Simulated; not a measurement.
Relaxed sheet of Zr$_{2}$S$_{2}$N (a trial structure of the M2XT2 hcp type):

```yaml
crystal:
  lattice:
    - [3.34775, 0.00000, 0.00000]
    - [-1.67387, 2.89924, 0.00000]
    - [0.00000, 0.00000, 36.58733]
  periodic: [true, true, false]
  atoms:
    - { symbol: Zr, position: [0.33333, 0.66667, 0.50118] }
    - { symbol: Zr, position: [0.66667, 0.33333, 0.42810] }
    - { symbol: N, position: [0.00000, 0.00000, 0.46464] }
    - { symbol: S, position: [0.00000, 0.00000, 0.54586] }
    - { symbol: S, position: [0.00000, 0.00000, 0.38343] }
```

Method: DFT PBE+D3(BJ), scalar-relativistic, plane waves, PAW. Cutoff 420 eV; k points 12×12×1 on the computed 5-atom cell (Γ-centred); Gaussian smearing, width 0.10 eV; no spin polarisation. The sheet is isolated along c (Coulomb cut-off).

Atoms relax at each strain; stress is positive in compression. Unstrained: gap none (metal or semimetal), thickness 5.943 Å.

Q: Which strain in the plane gives ΔE (meV/cell) = 23.4, σxx (N/m) = 4.11, σyy (N/m) = 1.78?

A: Strain along x (y held) of -2 %. Stress that grows in proportion gives ΔE = ½σεA, with A = 9.71 Å² unstrained, so ε is about -1.9 %; positive stress means squeezing. The gap is then none (metal or semimetal).

Spin polarisation was left out, and a magnetic state may lie lower.

Wall times with 5 atoms in the input, where recorded: PBE+D3(BJ) cell relaxation, 60 s; PBE+D3(BJ) relaxation (3 runs), 2.2 to 3.7 min each. They ran on one thread (processor not recorded). The times give a sense of scale, and aren't a controlled comparison. The program was a development build.
